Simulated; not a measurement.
**LaSi in the FeB-type structure**

Level of theory: DFT, PBE, scalar-relativistic, no spin polarisation; plane waves to 420 eV with PAW datasets, 4×8×6 k-mesh, Gaussian smearing of 0.05 eV. The datasets are the program's generated set soft_2.

```xyz
8
Lattice="8.4542 0.0000 0.0000 0.0000 4.0107 0.0000 0.0000 0.0000 6.0593" Properties=species:S:1:pos:R:3 pbc="T T T"
La    6.9334    1.0027    0.6893
La    2.7064    1.0027    2.3404
La    1.5207    3.0080    5.3700
La    5.7478    3.0080    3.7189
Si   -0.2812    1.0027    3.7362
Si    3.9459    1.0027    5.3528
Si    8.7354    3.0080    2.3231
Si    4.5083    3.0080    0.7065
```

The start was a prototype's sites filled with these elements; the Crystallography Open Database holds the compound in this structure.

Cell and atoms are those of this level's equilibrium.

The cell has space group Pnma (read at 0.01 Å). In it the stress is 0.01, -0.02, 0.00, 0.00, 0.00, 0.00 GPa and the largest force component 0.003 eV/Å. Each change below starts from this cell, without further relaxation. Stress is in GPa, positive in compression, in the order xx, yy, zz, yz, xz, xy; energies are counted from the cell above and are free energies with the smearing's entropy, which match forces and stress in a metal.

Q: What happens when atom 8 (Si) is moved by 0.02 Å along x?

A: The energy changes by 1.1 meV per cell, and the force on it along the shift is -0.110 eV/Å (−F/u = 5.51 eV/Å²). Stress: 0.02, -0.02, -0.01, 0.00, 0.00, 0.00.
| atom | Fx (eV/Å) | Fy | Fz |
| --- | --- | --- | --- |
| La1 | 0.040 | 0.000 | -0.008 |
| La2 | 0.023 | 0.000 | -0.017 |
| La3 | 0.018 | 0.000 | 0.008 |
| La4 | 0.007 | 0.000 | -0.002 |
| Si5 | 0.001 | 0.000 | 0.003 |
| Si6 | 0.011 | 0.000 | 0.014 |
| Si7 | 0.011 | 0.000 | 0.004 |
| Si8 | -0.110 | 0.000 | -0.001 |
In a harmonic crystal the energy would rise by −½F·u = ½ × 5.51 × 0.02² eV = 1.1 meV, which matches.

Q: What happens when atom 3 (La) is moved by 0.02 Å along y?

A: The energy changes by 0.9 meV per cell, and the force on it along the shift is -0.094 eV/Å (−F/u = 4.72 eV/Å²). Stress: 0.01, -0.02, 0.00, -0.04, 0.00, 0.03.
| atom | Fx (eV/Å) | Fy | Fz |
| --- | --- | --- | --- |
| La1 | 0.001 | 0.006 | 0.000 |
| La2 | 0.001 | 0.016 | 0.000 |
| La3 | -0.001 | -0.094 | 0.001 |
| La4 | -0.001 | 0.004 | 0.000 |
| Si5 | -0.003 | 0.027 | 0.002 |
| Si6 | -0.001 | 0.031 | -0.002 |
| Si7 | 0.002 | 0.004 | -0.003 |
| Si8 | 0.002 | 0.005 | 0.003 |

Q: What stress follows from an engineering strain of -1 % in zz, atoms carried along?

A: 0.43, 0.33, 1.33, 0.00, 0.00, 0.00 GPa; the energy changes by 8.5 meV per cell.
```
atom  Fx (eV/Å)     Fy      Fz
 La1     -0.028  0.000  -0.007
 La2     -0.028  0.000   0.007
 La3      0.028  0.000   0.007
 La4      0.028  0.000  -0.007
 Si5     -0.005  0.000   0.026
 Si6     -0.005  0.000  -0.026
 Si7      0.005  0.000  -0.026
 Si8      0.005  0.000   0.026
```
The change of the stress over the strain gives a clamped-atom stiffness of about 133 GPa for this component, a secant value that lies under the elastic constant in tension and over it in compression, by several per cent for each per cent of strain.
In a harmonic crystal the energy would rise by V(½Cε² − σ₀ε), with σ₀ the stress of the unstrained cell, = 8.6 meV, which matches.

Q: What stress follows from an engineering strain of -2 % in xz, atoms carried along?

A: 0.02, -0.01, 0.02, 0.00, 0.83, 0.00 GPa; the energy changes by 10.7 meV per cell.
```tsv
atom	Fx (eV/Å)	Fy	Fz
La1	-0.002	0.000	-0.041
La2	-0.001	0.000	-0.039
La3	0.002	0.000	0.041
La4	0.001	0.000	0.039
Si5	0.000	0.000	-0.042
Si6	-0.007	0.000	-0.042
Si7	0.000	0.000	0.042
Si8	0.007	0.000	0.042
```
The change of the stress over the strain gives a clamped-atom stiffness of about 42 GPa for this component.
In a harmonic crystal the energy would rise by V(½Cε² − σ₀ε), with σ₀ the stress of the unstrained cell, = 10.7 meV, which matches.

Q: All atoms and the cell are disturbed at random:
```
CELL_PARAMETERS angstrom
8.44197 0.06832 -0.05370
0.03241 3.97059 -0.01301
-0.03849 -0.01966 6.04828
ATOMIC_POSITIONS crystal
La 0.82804 0.21433 0.19065
La 0.33993 0.21472 0.34346
La 0.17697 0.78109 0.86662
La 0.66669 0.77006 0.59617
Si 0.94501 0.29354 0.61027
Si 0.46243 0.31104 0.90108
Si 0.04924 0.72081 0.36982
Si 0.53169 0.69440 0.12192
```
Give the energy change, the stress and the forces.

A: 2260.1 meV per cell; stress 2.33, 8.02, 6.68, 2.50, 2.40, 0.21 GPa.
```tsv
atom	Fx (eV/Å)	Fy	Fz
La1	-1.275	0.191	-3.606
La2	-1.409	0.137	1.948
La3	-0.157	-0.003	0.251
La4	0.070	0.232	1.049
Si5	1.281	-0.488	1.725
Si6	-0.272	-2.905	-2.868
Si7	0.318	0.090	0.524
Si8	1.444	2.746	0.976
```

Q: All atoms and the cell are disturbed at random:
```
CELL_PARAMETERS angstrom
8.45249 -0.03335 -0.08168
-0.01582 4.01701 -0.04254
-0.05854 -0.06427 6.00373
ATOMIC_POSITIONS crystal
La 0.81801 0.23448 0.11332
La 0.32014 0.25703 0.39062
La 0.16913 0.74489 0.87346
La 0.68429 0.73262 0.61427
Si 0.97143 0.27350 0.60890
Si 0.46647 0.25719 0.88698
Si 0.03230 0.74417 0.39711
Si 0.53823 0.75612 0.11534
```
Give the energy change, the stress and the forces.

A: 240.1 meV per cell; stress 0.39, 0.86, 2.02, 0.52, 0.93, 0.74 GPa.
```
atom  Fx (eV/Å)      Fy      Fz
 La1      0.211   0.252  -0.009
 La2      0.088  -0.077  -0.324
 La3      0.703   0.416   0.868
 La4     -0.177   0.353   0.063
 Si5     -0.471  -1.012   0.294
 Si6     -0.101  -0.287  -0.150
 Si7      0.076   0.463  -0.894
 Si8     -0.329  -0.108   0.153
```

For elements this heavy, spin–orbit coupling would shift levels and gaps; it isn't included here.

Run times: 7 timed runs behind this (PBE single point; inputs of 8 atoms) needed 11 to 68 s of wall time each (median 21 s), on 4 threads of Arm Neoverse V1. Launch command: `dft run input.yaml --threads 4 --pin off --max-ram 8192MiB --backend cpu --events-out ev --progress --plain --runs-dir out`. The hosts were shared with other jobs. The program was a development build.
